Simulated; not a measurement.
The calculation used DFT PBE, scalar-relativistic, plane waves, PAW. All cells share a 420 eV cutoff and Γ-centred k meshes spaced at most about 0.3 Å⁻¹ (about 0.25 or finer for metals, 2π included). No spin polarisation in the final relaxations.

These are static total energies at zero pressure.

Compare these two cells of NaSr₂Sn₃, each relaxed at this level.

A.

```cif
data_structure
_symmetry_space_group_name_H-M 'P-6m2'
_symmetry_Int_Tables_number 187
_cell_length_a 5.3687
_cell_length_b 5.3687
_cell_length_c 7.6928
_cell_angle_alpha 90.000
_cell_angle_beta 90.000
_cell_angle_gamma 120.000
_cell_volume 192.03
loop_
_atom_site_label
_atom_site_type_symbol
_atom_site_symmetry_multiplicity
_atom_site_Wyckoff_symbol
_atom_site_fract_x
_atom_site_fract_y
_atom_site_fract_z
_atom_site_occupancy
Na1 Na 1 a 0.00000 0.00000 0.00000 1
Sr1 Sr 2 i 0.66667 0.33333 0.24418 1
Sn1 Sn 1 b 0.00000 0.00000 0.50000 1
Sn2 Sn 1 c 0.33333 0.66667 0.00000 1
Sn3 Sn 1 d 0.33333 0.66667 0.50000 1
```

B.

```cif
data_structure
_symmetry_space_group_name_H-M 'P6/mmm'
_symmetry_Int_Tables_number 191
_cell_length_a 6.8141
_cell_length_b 6.8141
_cell_length_c 5.5354
_cell_angle_alpha 90.000
_cell_angle_beta 90.000
_cell_angle_gamma 120.000
_cell_volume 222.59
loop_
_atom_site_label
_atom_site_type_symbol
_atom_site_symmetry_multiplicity
_atom_site_Wyckoff_symbol
_atom_site_fract_x
_atom_site_fract_y
_atom_site_fract_z
_atom_site_occupancy
Na1 Na 1 a 0.00000 0.00000 0.00000 1
Sr1 Sr 2 c 0.33333 0.66667 0.00000 1
Sn1 Sn 3 g 0.50000 0.00000 0.50000 1
```

Question: Which would you expect to be lower, and how large is the difference?

Answer: A is lower, by 180 meV/atom. A has space group P-6m2 (No. 187), 32.0 Å³/atom and no gap on its mesh; B has space group P6/mmm (No. 191), 37.1 Å³/atom and no gap. Counting all near atoms (those within 1.25 times the shortest distance at each site; a plus sign parts nearer from farther groups), A has Na 3+8, Sr 14, Sn 3+8 and B has Na 6+12, Sr 6+6, Sn 8. The denser one is the lower, and pressure would at first widen the difference. In A, around Na lie 3 Sn at 3.10 Å, 6 Sr at 3.62 Å and 2 Sn at 3.85 Å; around Sr lie 3 Na at 3.62 Å, 9 Sn at 3.62–3.67 Å and 2 Sr at 3.76–3.94 Å; Sn on its first site is surrounded by 3 Sn at 3.10 Å, 6 Sr at 3.67 Å and 2 Na at 3.85 Å; 2 more sites not described. In B, Na has 6 Sr at 3.93 Å and 12 Sn at 4.39 Å; around Sr lie 6 Sn at 3.40 Å, 3 Na at 3.93 Å and 3 Sr at 3.93 Å; Sn is surrounded by 4 Sr at 3.40 Å, 4 Sn at 3.41 Å and 4 Na at 4.39 Å. Both come from invented guesses. A third cell relaxed alike, in R-3m, lies 33 meV/atom below the lower of the two.

Cells relaxed within their symmetry can be saddle points.

Run times: 3 of the runs behind this (PBE cell relaxation; inputs of 6 atoms) needed 98 s to 7.6 min of wall time each, on one thread of Arm Neoverse V1. Launch command: `dft run input.yaml --threads 1 --pin off --max-ram 2560MiB --backend cpu --events-out ev --progress --plain --runs-dir out`. The hosts were shared, so the times are rough. The program was a development build.
